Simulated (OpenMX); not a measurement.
MgSe in OpenMX: the effect of biaxial strain

The system is MgSe.

```xyz
2
Lattice="2.9319 0.0000 0.0000 0.0000 2.9876 0.0000 0.0000 0.0000 4.8771" Properties=species:S:1:pos:R:3 pbc="T T T"
Mg    0.0000    0.0000    0.0000
Se    0.0000    1.4938    2.4386
```

The cell was built by a generator and needn't be a form met in nature.

Alike in all runs:

| Item | Value |
| --- | --- |
| Program | OpenMX 3.8.5 |
| Task | band structure |
| Functional | PBE |
| Potentials or basis | OpenMX 2013 PBE set, Mg7.0-s3p2d1, Se7.0-s3p2d2, grid cutoff 500 Ry |
| k mesh | 7 × 7 × 5 |
| Occupations | fermi-dirac, width 0.05 eV |
| Spin | no spin polarisation |

| biaxial strain | pressure (GPa) |
| --- | --- |
| -4 % | 4.3 |
| -2 % | 2.1 |
| 0 % | 0.3 |
| 2 % | ? |
| 4 % | -2.5 |

Task: What does the run with biaxial strain 2 % give?

Result: Pressure -1.2 GPa.

Worked out: A parabola through the other rows of the pressure, of slope -0.694 GPa per % there, gives -1.3 GPa, against the run's -1.2.

Caveats: the basis of atomic orbitals isn't converged, which shifts pressures, moduli and gaps.

Timing: 5 timed runs behind this (PBE band structure; inputs of 2 atoms) took 48 to 52 s of wall time each (median 49 s), on one thread of Arm Neoverse V2. Launch command: `openmx MgSe.dat -nt 1 > MgSe.std`. The hosts were shared, so the times are rough.
